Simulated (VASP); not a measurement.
**From VASP inputs to the unnamed code: SrTe (strained zincblende)**

INCAR

```
LREAL = .FALSE.
ENCUT = 520
LASPH = .TRUE.
LCHARG = .TRUE.
SIGMA = 0.02
GGA = PE
LELF = .TRUE.
NSW = 0
EDIFF = 1E-7
PREC = Accurate
NBANDS = 15
NELM = 120
IBRION = -1
ISIF = 2
ISMEAR = -1
LWAVE = .FALSE.
```

KPOINTS

```
KPOINTS created by Atomic Simulation Environment
0
Gamma
6 6 6
0 0 0
```

KPOINTS_OPT

```
special points
6
Reciprocal
0.0000000000 0.0000000000 0.0000000000 1
-0.5000000000 -0.5000000000 0.0000000000 1
-0.3750000000 -0.3750000000 0.2500000000 1
-0.3750000000 0.0000000000 0.3750000000 1
0.0000000000 0.0000000000 0.5000000000 1
-0.5000000000 -0.2500000000 0.2500000000 1
```

POSCAR

```
Sr Te
 1.0000000000000000
     0.3103456624000000    3.8131774829000000    3.8131774829000000
     3.8131774829000000    0.3103456624000000    3.8131774829000000
     3.8131774829000000    3.8131774829000000    0.3103456624000000
 Sr  Te
   1   1
Cartesian
  0.0658522019946735  0.0658522019946735  0.0658522019946735
  1.9183229550553269  1.9183229550553269  1.9183229550553265
```

VASP ran with the recommended PBE PAW datasets (16 valence electrons in the cell).

**Question.** Write an unnamed-code input for this cell and level of theory.

**Answer.** 

```yaml
crystal:
  lattice:
    - [0.3103456624, 3.8131774829, 3.8131774829]
    - [3.8131774829, 0.3103456624, 3.8131774829]
    - [3.8131774829, 3.8131774829, 0.3103456624]
  atoms:
    - { symbol: Sr, position: [0.008297176, 0.008297176, 0.008297176] }
    - { symbol: Te, position: [0.241702824, 0.241702824, 0.241702824] }
kpoints:
  mp_grid: { grid: [6, 6, 6] }
  band_path:
    path:
      - [0.0, 0.0, 0.0]
      - [-0.5, -0.5, 0.0]
      - [-0.375, -0.375, 0.25]
      - [-0.375, 0.0, 0.375]
      - [0.0, 0.0, 0.5]
      - [-0.5, -0.25, 0.25]
    npoints: 1
hamiltonian:
  xc: pbe
scf:
  occupations: { method: fermi_dirac, width: 0.02 }
  n_extra_bands: 4
output:
  forces: true
  stress: true
  eigenvalues: true
```

Other inputs would serve too.

```
                              VASP  unnamed
gap between bands v and c  2.59 eV  2.59 eV
         least direct gap  2.76 eV  2.75 eV
                 pressure  1.3 GPa  1.2 GPa
```

The two codes use different PAW datasets and cutoffs. VASP's cell holds 16 valence electrons and the unnamed code's 26. The unnamed code's stress includes a Pulay correction; VASP's doesn't.

Run time: the PBE single point behind this (2 atoms in its input) took 72 s of wall time on one MPI rank of Intel Xeon Platinum 8488C. The command was `mpirun -np 1 vasp_std`. The host was shared with other jobs.
